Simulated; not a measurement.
All numbers below come from DFT PBE, scalar-relativistic, plane waves, PAW. All cells share a 420 eV cutoff and Γ-centred k meshes spaced at most about 0.3 Å⁻¹ (about 0.25 or finer for metals, 2π included). Spin is collinear.

All energies are static (0 K, no zero-point motion).

Question: Order these relaxed structures of TaCoS₃ by energy, lowest first, with the energy over the lowest of them.
A. (parallel moments up to 2.4 μB) Space group Pm-3m (No. 221), cubic, a = 4.780 Å. Ta is surrounded by 6 S at 2.39 Å; Co has 12 S at 3.38 Å (long contacts); S is surrounded by 2 Ta at 2.39 Å, 4 Co at 3.38 Å and 8 S at 3.38 Å.
B. (parallel moments up to 1.6 μB) Space group P6/mmm (No. 191), hexagonal, a = 5.164 Å, c = 4.842 Å. Ta is surrounded by 2 Co at 2.42 Å and 6 S at 2.58 Å; around Co lie 2 Ta at 2.42 Å; S has 4 S at 2.58 Å and 2 Ta at 2.58 Å.
C. (opposed, unequal moments (Ta -0.8, Co +0.3 μB)) Space group Pm-3m (No. 221), cubic, a = 4.320 Å. Ta has 12 S at 3.05 Å; Co has 6 S at 2.16 Å; S is surrounded by 2 Co at 2.16 Å, 4 Ta at 3.05 Å and 8 S at 3.05 Å.

Answer: A (0 meV/atom), C (204 meV/atom), B (504 meV/atom). Forms: A cubic perovskite type, Pm-3m; C cubic perovskite type, Pm-3m; B P6/mmm. Counting S atoms around Co and Ta (those within 1.25 times the shortest such distance or 1.15 times the sum of covalent radii; the shortest distance is added where it is long for a bond): A has Ta 6, Co 12 from 3.4 Å; C has Ta 12, Co 6; B has Ta 6, Co 12 from 3.5 Å. All come from invented guesses. Even the lowest of the cells shown lies +0.23 eV/atom against the elements.

Spin–orbit coupling, which can matter for Ta, is left out. No Hubbard U is applied to the 3d shell of Co. Another magnetic order may lie lower. Cells relaxed within their symmetry can be saddle points. Some candidate types were left out of the draw beforehand, so a known form may be missing.
